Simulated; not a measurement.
# Structures of SbW2: which is lowest?

Plane-wave DFT with scalar-relativistic PAW potentials, cutoff 420 eV, Γ-centred meshes chosen by cell and gap, Gaussian smearing with energies taken to zero width. Every cell was relaxed (cell and atoms) in a run of its own, within the symmetry of its start. Functional: PBE.

Relaxed structures (starts from databases or built by putting these elements on another compound's sites):
A. P4/mmm, 3 atoms in the computed cell, a = 3.732 Å, c = 4.480 Å; sites (symmetry × multiplicity) Sb 4/mmm × 1, W mmm. × 2; start: built
B. Pnnm, 6 atoms in the computed cell, a = 2.928 Å, b = 8.045 Å, c = 4.539 Å; sites (symmetry × multiplicity) Sb ..2/m × 2, W ..m × 4; start: built

Q: Rank them by energy. Could pressure change the order?

A:
| structure | group | E − E(lowest) (meV/atom) | V (Å³/atom) | gap on mesh (eV) |
| --- | --- | --- | --- | --- |
| B | Pnnm | 0.0 | 17.82 | 0.00 |
| A | P4/mmm | 282 | 20.80 | 0.00 |

B is lowest, 282 meV/atom under A. The lowest is also the densest of these, so pressure wouldn't bring one of the others in at first order. Other structures may lie lower than all of these, and vibrations aren't counted.

Spin-orbit coupling is left out, which matters for the bands of heavy elements.

Of two timed runs behind this (PBE cell relaxation; inputs of 3 to 6 atoms), the shorter took 2.2 min of wall time and the longer 6.6 min, on one thread of AMD EPYC 7R43 (Zen 3). Launch command: `dft run input.yaml --threads 1 --pin off --max-ram 2560MiB --backend cpu --events-out ev --progress --plain --runs-dir out`. The hosts were shared, so the times are rough. The program was a development build.
